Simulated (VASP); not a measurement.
The system is BiRh.

```
CELL_PARAMETERS angstrom
0.00000 3.21951 3.21951
3.21951 0.00000 3.21951
3.21951 3.21951 0.00000
ATOMIC_POSITIONS crystal
Rh 0.00000 0.00000 0.00000
Bi 0.25000 0.25000 0.25000
```

Measurements of this composition are mostly on another form, of space group No. 194.

The cell isn't the ideal one: cell and atoms relaxed from a first guess.

```yaml
Program: VASP 6.6.1
Task: relaxation of cell and atoms
Functional: PBE
Potentials_or_basis: VASP PAW PBE potentials, release 64 (Rh_pv, Bi_d)
Cutoff: 600 eV
k_mesh: 9 × 9 × 9
Occupations: fermi-dirac, width 0.05 eV
Spin: no spin polarisation
```

At the start: pressure -7.7 GPa; volume 33.37 Å³/atom.

Question: Where does the relaxation end?

Answer: Over 6 steps the energy falls by 138.5 meV/atom and the volume is 28.49 Å³/atom (-14.6 %); space group F-43m (No. 216, to 0.05 Å).

Step by step:
```csv
step,energy change (eV),largest force (eV/Å),pressure (GPa),volume (Å³)
1,0.0000,0.0000,-7.74,66.74
2,-0.1747,0.0000,7.70,52.34
3,-0.2769,0.0000,-0.16,57.05
4,-0.2769,0.0000,0.14,56.87
5,-0.2769,0.0000,-0.08,57.06
6,-0.2769,0.0000,-0.01,56.99
```

Final structure:
```
CELL_PARAMETERS angstrom
0.00000 3.05431 3.05431
3.05431 0.00000 3.05431
3.05431 3.05431 0.00000
ATOMIC_POSITIONS crystal
Rh 0.00000 0.00000 0.00000
Bi 0.25000 0.25000 0.25000
```

The PBE cell relaxation behind this (2 atoms in its input) took 78 s on one MPI rank of Intel Xeon 6975P-C (Granite Rapids). The command was `mpirun -np 1 vasp_std > vasp.out`. The host was shared with other jobs, which can slow a run.
